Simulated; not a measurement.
Computed with an electronic-structure code, DFT PBE, scalar-relativistic, plane waves, PAW. All cells share a 420 eV cutoff and Γ-centred k meshes spaced about 0.3 Å⁻¹ or finer (0.25 for metals, 2π included). Collinear spin where magnetic atoms keep a moment.

All energies are static (0 K, no zero-point motion).

Compare these two cells of Cs3Sc2, each relaxed at this level.

A. (ferromagnetic moments up to 1.2 μB)

```yaml
crystal:
  lattice:
    - [5.24711, 0.00000, 0.00000]
    - [-2.62355, 4.54413, 0.00000]
    - [0.00000, 0.00000, 31.79778]
  atoms:
    - { symbol: Cs, position: [0.33333, 0.66667, 0.59221] }
    - { symbol: Cs, position: [0.66667, 0.33333, 0.40779] }
    - { symbol: Cs, position: [0.33333, 0.66667, 0.88841] }
    - { symbol: Cs, position: [0.66667, 0.33333, 0.11159] }
    - { symbol: Cs, position: [0.33333, 0.66667, 0.26049] }
    - { symbol: Cs, position: [0.66667, 0.33333, 0.73951] }
    - { symbol: Sc, position: [0.33333, 0.66667, 0.01428] }
    - { symbol: Sc, position: [0.66667, 0.33333, 0.98572] }
    - { symbol: Sc, position: [0.00000, 0.00000, 0.50000] }
    - { symbol: Sc, position: [0.00000, 0.00000, 0.00000] }
```

B. (ferromagnetic moments up to 1.0 μB)

```yaml
crystal:
  lattice:
    - [2.65611, 1.53351, 15.52777]
    - [-2.65611, 1.53351, 15.52777]
    - [0.00000, -3.06701, 15.52777]
  atoms:
    - { symbol: Cs, position: [0.43410, 0.43410, 0.43410] }
    - { symbol: Cs, position: [0.56590, 0.56590, 0.56590] }
    - { symbol: Cs, position: [0.00000, 0.00000, 0.00000] }
    - { symbol: Sc, position: [0.82913, 0.82913, 0.82913] }
    - { symbol: Sc, position: [0.17086, 0.17086, 0.17086] }
```

Question: Which is lower in energy, and by how much?

Answer: A is lower, by 154 meV/atom. A has space group P-3m1 (No. 164), 75.8 Å³/atom and no gap on its mesh; B has space group R-3m (No. 166), 75.9 Å³/atom and no gap. Counting all near atoms (those within 1.25 times the shortest distance at each site; a plus sign parts nearer from farther groups; a slash parts the counts of unlike sites), A has Cs 7/3+6/12, Sc 6/6+6 and B has Cs 6/12, Sc 3. Even the lower one lies +0.54 eV/atom against the reference forms of the elements (uncorrected), so neither is stable at this level. In A, around Cs on its first site lie 3 Sc at 4.22 Å, 6 Cs at 5.25 Å and 3 Cs at 5.58 Å; Cs on its second site has 1 Sc at 4.00 Å, 3 Sc at 4.33 Å, 3 Sc at 4.67 Å, 6 Cs at 5.25 Å and 3 Cs at 5.62 Å; Sc on a site of symmetry 3m is surrounded by 6 Sc at 3.06–3.16 Å, 1 Cs at 4.00 Å and 3 Cs at 4.33 Å; 3 more sites not described. In B, around Cs on a site of symmetry 3m lie 3 Sc at 4.20 Å, 3 Sc at 4.48 Å and 9 Cs at 5.31–5.61 Å; Cs on a site of symmetry -3m is surrounded by 12 Cs at 5.31–5.61 Å; Sc is surrounded by 3 Sc at 3.09 Å, 3 Cs at 4.20 Å and 3 Cs at 4.48 Å. Both come from trial cells of a structure search.

The magnetic state reached may not be the lowest. Cells relaxed within their symmetry can be saddle points. Some structure types and database cells were kept out of the candidates from the start, so a known form may be missing.

Of two of the runs behind this (PBE cell relaxation; inputs of 5 to 10 atoms), the shorter took 66 s of wall time and the longer 4.3 min, on one thread of AMD EPYC 9R45 (Zen 5). Launch command: `dft run input.yaml --threads 1 --pin off --max-ram 2560MiB --backend cpu --events-out ev --progress --plain --runs-dir out`. The hosts were shared with other jobs. The program was a development build.
